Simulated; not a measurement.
MgCl₂ (CdI2 type): gap against strain (uniaxial along z, other directions held)

MgCl₂, CdI2 type, relaxed with r2SCAN+rVV10, then strained (uniaxial along z, other directions held; changes of length per length, axes as in the cell below) with the atoms relaxed again within the symmetry that is left. The symmetry is P-3m1 (No. 164, trigonal); a = 3.622 Å, c = 5.829 Å in the conventional setting, 22.08 Å³ an atom. Around Mg lie 6 Cl at 2.50 Å; around Cl lie 3 Mg at 2.50 Å. The cell comes from a prototype generator: it can be a known phase or a hypothetical one. Spin polarisation is off.

```
Mg Cl
1.0
     3.62230    0.00000    0.00000
    -1.81115    3.13701    0.00000
     0.00000    0.00000    5.82913
Mg Cl
1 2
Direct
  0.00000 0.00000 0.00000
  0.33333 0.66667 0.23475
  0.66667 0.33333 0.76525
```

Gaps are the least over each mesh (PBE 12×12×4, r2SCAN 12×12×4, HSE06 6×6×4 when unstrained) and the special points, which keep their unstrained names.

```
strain (%)  gap, PBE (eV)  gap, r2SCAN (eV)  gap, HSE06 (eV)  edges, HSE06
     -4.98          5.408             6.265            6.803             Γ
     -4.15          5.432             6.288            6.827             Γ
      -2.5          5.480             6.335            6.876             Γ
       0.0          5.554             6.408            6.951             Γ
```

The meshes of the hybrids are coarse, so their gaps aren't converged to the digits shown.

Wall times with 3 atoms in the input: PBE single point (4 runs), 0.58 to 2.1 s each; r2SCAN single point (4 runs), 1.1 to 5 s each; HSE06 single point (4 runs), 11 to 36 s each. They ran on 2 to 4 threads of Arm Neoverse V1 (where recorded). Each time covers all that its run computed. Some hosts were shared with other jobs. The program was a development build.
